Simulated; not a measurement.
Level of theory: DFT PBE, scalar-relativistic, plane waves, PAW. All cells share a 420 eV cutoff and Γ-centred k meshes spaced about 0.3 Å⁻¹ or finer (0.25 for metals, 2π included). No spin polarisation.

Temperature and zero-point effects are left out.

Two forms of Si3B2C2 were relaxed alike.

1.

```yaml
crystal:
  lattice:
    - [-1.56342, 1.56342, 15.09830]
    - [1.56342, -1.56342, 15.09830]
    - [1.56342, 1.56342, -15.09830]
  atoms:
    - { symbol: Si, position: [0.14420, 0.14420, 0.00000] }
    - { symbol: Si, position: [0.25000, 0.75000, 0.50000] }
    - { symbol: Si, position: [0.85579, 0.85579, 0.00000] }
    - { symbol: Si, position: [0.42793, 0.42793, 0.00000] }
    - { symbol: Si, position: [0.57207, 0.57207, 0.00000] }
    - { symbol: Si, position: [0.00000, 0.00000, 0.00000] }
    - { symbol: B, position: [0.68846, 0.18846, 0.50000] }
    - { symbol: B, position: [0.70591, 0.70591, 0.00000] }
    - { symbol: B, position: [0.81154, 0.31154, 0.50000] }
    - { symbol: B, position: [0.29409, 0.29409, 0.00000] }
    - { symbol: C, position: [0.39208, 0.89208, 0.50000] }
    - { symbol: C, position: [0.53602, 0.03602, 0.50000] }
    - { symbol: C, position: [0.96398, 0.46398, 0.50000] }
    - { symbol: C, position: [0.10792, 0.60792, 0.50000] }
```

2.

```yaml
crystal:
  lattice:
    - [-2.42861, 2.69541, 2.81749]
    - [2.42861, -2.69541, 2.81749]
    - [2.42861, 2.69541, -2.81749]
  atoms:
    - { symbol: Si, position: [0.00000, 0.74607, 0.74607] }
    - { symbol: Si, position: [0.00000, 0.25393, 0.25393] }
    - { symbol: Si, position: [0.50000, 0.50000, 0.00000] }
    - { symbol: B, position: [0.69176, 0.19176, 0.50000] }
    - { symbol: B, position: [0.30824, 0.80824, 0.50000] }
    - { symbol: C, position: [0.27459, 0.00000, 0.27459] }
    - { symbol: C, position: [0.72542, 0.00000, 0.72542] }
```

**Question.** Which would you expect to be lower, and how large is the difference?

**Answer.** Cell 1 is lower, by 0.53 eV/atom. Cell 1 has space group I-4m2 (No. 119), 10.5 Å³/atom and no gap on its mesh; cell 2 has space group Immm (No. 71), 10.5 Å³/atom and no gap. Cell 1 holds B–B chains (shortest 1.65 Å); cell 2 holds Si–Si chains (shortest 2.39 Å). Even the lower one lies +0.06 eV/atom against the reference forms of the elements (uncorrected), so neither is stable at this level. In cell 1, Si on a site of symmetry 2mm is surrounded by 2 C at 1.91 Å and 2 B at 2.06 Å; around B on its first site lie 2 B at 1.65 Å and 2 Si at 2.06 Å; around C on its first site lie 4 Si at 1.90–1.91 Å; 5 more sites not described. In cell 2, around Si on a site of symmetry 2mm lie 2 C at 1.93 Å, 2 B at 2.11 Å, 2 Si at 2.39–2.47 Å and 4 Si at 2.95–3.08 Å; around B lie 2 C at 1.63 Å, 2 Si at 2.11 Å, 1 B at 2.16 Å and 2 Si at 2.66 Å; C has 2 B at 1.63 Å, 2 Si at 1.93 Å, 1 C at 2.43 Å and 2 Si at 2.72 Å; 1 more site not described. Both come from trial cells of a structure search.

Trial moments fell under 0.15 μB along the way in Immm; another start might hold them. Cells relaxed within their symmetry can be saddle points.

Wall-clock times, where recorded: PBE single point (2 runs, 7 atoms), 26 s each on one thread; PBE cell relaxation (2 runs, 7 to 14 atoms), 87 s to 1.7 min each on 1 to 4 threads. They ran on Intel Xeon Platinum 8259CL (Skylake/Cascade Lake). Launch command of the longest: `dft run input.yaml --threads 4 --pin off --max-ram 10240MiB --backend cpu --events-out ev --progress --plain --runs-dir out`. Each time covers all that its run computed. The hosts were shared with other jobs. The program was a development build.
